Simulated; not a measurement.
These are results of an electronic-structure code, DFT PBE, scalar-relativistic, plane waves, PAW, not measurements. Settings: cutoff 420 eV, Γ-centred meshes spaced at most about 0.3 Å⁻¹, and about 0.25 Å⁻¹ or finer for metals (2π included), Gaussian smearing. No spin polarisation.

These are static total energies at zero pressure.

Compare these two cells of Mg₄Se, each relaxed at this level.

A.

```cif
data_structure
_symmetry_space_group_name_H-M 'P-3m1'
_symmetry_Int_Tables_number 164
_cell_length_a 3.6362
_cell_length_b 3.6362
_cell_length_c 21.2203
_cell_angle_alpha 90.000
_cell_angle_beta 90.000
_cell_angle_gamma 120.000
_cell_volume 242.98
loop_
_atom_site_label
_atom_site_type_symbol
_atom_site_symmetry_multiplicity
_atom_site_Wyckoff_symbol
_atom_site_fract_x
_atom_site_fract_y
_atom_site_fract_z
_atom_site_occupancy
Mg1 Mg 1 a 0.00000 0.00000 0.00000 1
Mg2 Mg 2 d 0.66667 0.33333 0.15599 1
Mg3 Mg 2 d 0.66667 0.33333 0.61408 1
Mg4 Mg 1 b 0.00000 0.00000 0.50000 1
Mg5 Mg 2 c 0.00000 0.00000 0.27146 1
Se1 Se 2 d 0.66667 0.33333 0.92182 1
```

B.

```cif
data_structure
_symmetry_space_group_name_H-M 'R-3m:H'
_symmetry_Int_Tables_number 166
_cell_length_a 3.6243
_cell_length_b 3.6243
_cell_length_c 32.2578
_cell_angle_alpha 90.000
_cell_angle_beta 90.000
_cell_angle_gamma 120.000
_cell_volume 366.96
loop_
_atom_site_label
_atom_site_type_symbol
_atom_site_symmetry_multiplicity
_atom_site_Wyckoff_symbol
_atom_site_fract_x
_atom_site_fract_y
_atom_site_fract_z
_atom_site_occupancy
Mg1 Mg 6 c 0.33333 0.66667 0.05163 1
Mg2 Mg 6 c 0.66667 0.33333 0.12851 1
Se1 Se 3 a 0.00000 0.00000 0.00000 1
```

Question: Which is lower in energy, and by how much?

Answer: A is lower, by 30 meV/atom. A has space group P-3m1 (No. 164), 24.3 Å³/atom and no gap on its mesh; B has space group R-3m (No. 166), 24.5 Å³/atom and no gap. Counting Mg atoms around Se (those within 1.25 times the shortest such distance or 1.15 times the sum of covalent radii), A and B both have Se 6. Both come from invented guesses.

Cells relaxed within their symmetry can be saddle points.
